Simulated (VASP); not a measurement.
Runs of VASP 6.6.1 on LuBi. It takes space group F-43m (No. 216, cubic). Conventional cell: a = 6.925 Å, b = 6.925 Å, c = 6.925 Å, α = 90.00°, β = 90.00°, γ = 90.00°. Around Lu (site symmetry -43m) lie 4 Bi at 3.00 Å. Around Bi (site symmetry -43m) lie 4 Lu at 3.00 Å. The cell was built by a generator and needn't be a form met in nature.

```csv
level,cell,smearing,gap on the mesh (eV),pressure (GPa)
PBE,as given,fermi-dirac 0.02 eV,1.49,0.9
PBE,shear_111 strain +3.0%,fermi-dirac 0.02 eV,1.46,-0.2
r2SCAN,as given,gaussian 0.01 eV,1.82,0.1
PBE,uniaxial_x strain +2.5%,fermi-dirac 0.02 eV,(b),(a)
```

Alike in all rows: task single point; potentials or basis VASP PAW PBE potentials, release 64 (Lu, Bi_d); no spin polarisation; k mesh 6 × 6 × 6; cutoff (eV) 520.

Q: Estimate the missing entries.

A: (a) 0.0; (b) 1.43.

Caveats: spin-orbit coupling is left out, which as a rule narrows the gap of such compounds by several tenths of an eV; the PAW data sets were made with another functional, which shifts forces and pressure a little (some runs).

A k mesh can miss the band edges, and the runs leave out spin-orbit coupling on Bi, Lu.

Wall-clock times with 2 atoms in the input: PBE single point (3 runs), 35 s to 3.5 min each; r2SCAN single point, 1.8 min. They ran on one MPI rank of Intel Xeon Platinum 8488C (Sapphire Rapids). Launch command: `mpirun -np 1 vasp_std > vasp.out`. This isn't a like-for-like benchmark. The hosts were shared with other jobs, which can slow a run.
